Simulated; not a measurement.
This log comes from an electronic-structure code, run on PbO (GeS-type puckered monolayer) (no longer in that coordination). The cell was relaxed with r2SCAN and then strained, so it isn't that functional's minimum.

The cell:
```cif
data_structure
_symmetry_space_group_name_H-M 'P 1'
_symmetry_Int_Tables_number 1
_cell_length_a 3.6482
_cell_length_b 3.5162
_cell_length_c 29.2736
_cell_angle_alpha 90.000
_cell_angle_beta 90.000
_cell_angle_gamma 90.000
_cell_volume 375.51
loop_
_atom_site_label
_atom_site_type_symbol
_atom_site_fract_x
_atom_site_fract_y
_atom_site_fract_z
_atom_site_occupancy
Pb1 Pb 0.10594 0.00000 0.37149 1
O1 O 0.49406 0.50000 0.35185 1
Pb2 Pb 0.60594 0.50000 0.27756 1
O2 O 0.99406 0.00000 0.29720 1
```
Periodic in the plane only; c spans the vacuum.

Main lines of the log:
```
scf.n_extra_bands = 5 over 20 filled bands (N_el = 40.0): the run solves 25 bands
Crystal: 4 atoms, lattice volume = 375.514 Å³
Basis set: ecut = 420 eV, 7323 PW (Γ)
Symmetry: 4 space group operations
Space group: Pmn21 (ITA 31)
k-points: 25 of 64 (time reversal used)
preconditioner: auto → Resta (q_TF=auto, 1.878 Å⁻¹)  ε∞=1.6  [insulator: Δε(μ)=2.691 eV  σ=0.020 eV  ℏωp=12.1 eV]
WARN: The output density's exchange-correlation potential varies sharply where the density is thin. Do not read a vacuum level from v_tot or v_xc, or from such a field of the output density. […]
Free energy (F): -24946.909053 eV
Fermi energy:    -3.514096 eV
--- Per-component energies (eV) ---
  E_band       = -609.053821
  E_kinetic    = 926.363806
  E_local      = -68132.421856
  E_nonlocal   = 797.697671
  E_hartree    = 33496.041731
  E_xc         = -589.080565
  E_vxc        = -452.988806
  E_paw        = -21126.804343
  E_vpaw       = -739.785265
  E_ewald      = 29681.289652
--- Forces (eV/Å), atoms counted from 1 ---
  atom   1  Pb    -0.10866      0.00000      0.39418
  atom   2  O       0.10864      0.00000      0.24044
  atom   3  Pb    -0.10866      0.00000    -0.39418
  atom   4  O       0.10864      0.00000    -0.24044
--- 2D stress c σ (N/m, compression-positive) ---
        1.798202       0.000000       0.000000
        0.000000       2.119134       0.000000
        0.000000       0.000000       0.000000
  P = ½ c Tr σ = 1.9587 N/m
--- Band table (eV; the first three rows and the last of 25) ---
  k-point 0: bands = […, -7.8716, -7.3197, -7.1838, -6.1000, -5.8784, -4.8684, -1.5605 (-1.5606°), -1.3406 (-1.3407°), 0.2207, 0.2707, …]
  k-point 1: bands = […, -7.8855, -7.3102, -7.0759, -5.8870, -5.8400, -4.9217, -1.3668 (-1.3668°), -1.1767 (-1.1767°), 0.4119, 0.4191, …]
  k-point 2: bands = […, -7.7274, -7.2115, -6.7761, -5.8334, -5.3960, -5.0852, -0.9683 (-0.9683°), -0.8603 (-0.8604°), -0.1301 (-0.1305°), 0.6794, …]
  k-point 24: bands = […, -8.3732, -8.3732, -7.3700, -7.3700, -5.6100, -5.6100, -0.1642, -0.1642, 0.0859, 0.0859, …]
```

bands.tsv, columns around the gap (it counts bands from 0):
```tsv
# k_distance	band_15	band_16	band_17	band_18	band_19	band_20	band_21	band_22	band_23
# fermi_ev = -3.514096
# [0, 0, 0] at k_distance = 0.000000
# [0.5, 0, 0] at k_distance = 0.861140
# [0.5, 0.5, 0] at k_distance = 1.754602
# [0, 0.5, 0] at k_distance = 2.615742
# [0.4, 0, 0] at k_distance = 3.743959
# [0.377604, 0, 0] at k_distance = 3.782532
# [0.442708, 0, 0] at k_distance = 3.894659
# levels_relative_to = fermi_ev
0.000	-3.806	-3.670	-2.586	-2.364	-1.354	1.954	2.173	3.735	3.785
0.861	-3.257	-2.708	-2.708	-1.630	-1.630	1.343	1.343	4.308	4.308
1.755	-4.859	-3.856	-3.856	-2.096	-2.096	3.350	3.350	3.600	3.600
2.616	-3.469	-2.555	-2.555	-1.651	-1.651	1.498	1.498	4.578	4.578
3.744	-3.103	-2.969	-2.542	-1.849	-1.364	1.311	1.907	3.861	3.877
3.783	-3.121	-3.036	-2.521	-1.847	-1.351	1.407	2.071	3.722	3.738
3.895	-3.123	-2.849	-2.599	-1.797	-1.446	1.237	1.624	4.125	4.129
```
In order the rows are Γ, X, S, Y, Γ–X (0.80), Γ–X (0.76), Γ–X (0.89).

Question: Which of these blocks stood in the input: relax, gw, phonons, dielectric, magnetization (spin_orbit)?

Answer: None of them. A single point prints forces and stress when the output block asks for them.

Question: Which k mesh was typed?

Answer: 8×8×1, Γ-centred.

Question: How were the bands filled?

Answer: With smearing of width σ = 0.02 eV (Fermi-Dirac in this run).

Question: Which functional?

Answer: PBE. The compression on the r2SCAN cell fits PBE, which tends to larger cells. Close relatives of this functional can't be ruled out from these lines alone.

Run as `dft run input.yaml --threads 4 --pin off --max-ram 5529MiB --backend cpu --events-out ev --progress --plain --runs-dir out`. It took 7.8 s on 4 threads of Arm Neoverse V2, on a shared host, load about 0.6 per core; peak host memory 0.68 GiB.

No spin polarisation and no zero-point or thermal motion; the cell was built from a prototype and may be hypothetical.

Spin-orbit coupling is left out; in compounds of Pb, Bi, Tl or Hg it can lower a gap by up to about 1 eV, split its edges or invert the bands.
